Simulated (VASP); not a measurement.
YP in VASP 6.6.1, single-point calculation

INCAR

```
ENCUT = 600
EDIFF = 1E-7
ISMEAR = -1
IBRION = -1
SIGMA = 0.02
NSW = 0
ISIF = 2
LCHARG = .FALSE.
LWAVE = .FALSE.
LREAL = .FALSE.
NBANDS = 15
LASPH = .TRUE.
METAGGA = R2SCAN
ALGO = Normal
PREC = Accurate
NELM = 120
```

KPOINTS

```
KPOINTS created by Atomic Simulation Environment
0
Gamma
8 8 8
0 0 0
```

POSCAR

```
Y  P
 1.0000000000000000
    -0.0000000000000000    2.8419402380467380    2.8419402380467380
     2.8419402380467380    0.0000000000000000    2.8419402380467380
     2.8419402380467380    2.8419402380467380   -0.0000000000000000
 Y   P
   1   1
Cartesian
 -0.0000000000000000 -0.0000000000000000 -0.0000000000000000
  2.8419402380467385  2.8419402380467385  2.8419402380467385
```

The recommended PBE PAW datasets give the neutral cell 16 valence electrons.

Command

```
mpirun -np 1 vasp_std
```

Question: Predict the outcome of this run.

Answer: It converged. Results: gap between bands v and c on the k mesh -0.51 eV (bands overlap: a metal); least direct gap on the k mesh 0.61 eV; pressure -0.1 GPa. Band v is the last that the valence electrons fill when counted band by band, and c is the next.

OSZICAR

```
N       E                     dE             d eps       ncg     rms          rms(c)
DAV:   1     0.303864041719E+02    0.30386E+02   -0.84877E+03   870   0.114E+03
DAV:   2    -0.348099673675E+02   -0.65196E+02   -0.60719E+02  1129   0.214E+02
DAV:   3    -0.377532973400E+02   -0.29433E+01   -0.29071E+01  1237   0.335E+01
DAV:   4    -0.378468806658E+02   -0.93583E-01   -0.93518E-01  1024   0.585E+00
DAV:   5    -0.378485033965E+02   -0.16227E-02   -0.16226E-02  1232   0.697E-01    0.290E+01
DAV:   6    -0.330912776542E+02    0.47572E+01   -0.23107E+00  1223   0.108E+01    0.209E+01
DAV:   7    -0.331098817944E+02   -0.18604E-01   -0.12112E+00   975   0.758E+00    0.620E+00
DAV:   8    -0.330348088275E+02    0.75073E-01   -0.30150E-01   933   0.363E+00    0.908E-01
DAV:   9    -0.330291126113E+02    0.56962E-02   -0.20875E-02  1087   0.105E+00    0.462E-01
DAV:  10    -0.330292272458E+02   -0.11463E-03   -0.23834E-03  1130   0.295E-01    0.374E-01
DAV:  11    -0.330293362375E+02   -0.10899E-03   -0.20062E-04  1035   0.137E-01    0.458E-02
DAV:  12    -0.330293221271E+02    0.14110E-04   -0.27103E-05  1088   0.360E-02    0.324E-02
DAV:  13    -0.330293231732E+02   -0.10461E-05   -0.49252E-06  1130   0.179E-02    0.780E-03
DAV:  14    -0.330293231261E+02    0.47087E-07   -0.74475E-07  1198   0.538E-03
   1 F= -.33029323E+02 E0= -.33029303E+02  d E =-.402667E-04
```

On sound settings r²SCAN gives a gap of -0.51 eV on its mesh and a pressure of -0.1 GPa for the intended cell.

The VASP run behind this (2 atoms in its input) took 56 s (wall time) on one MPI rank of Intel Xeon Platinum 8488C. The host was shared with other jobs, which can slow a run.
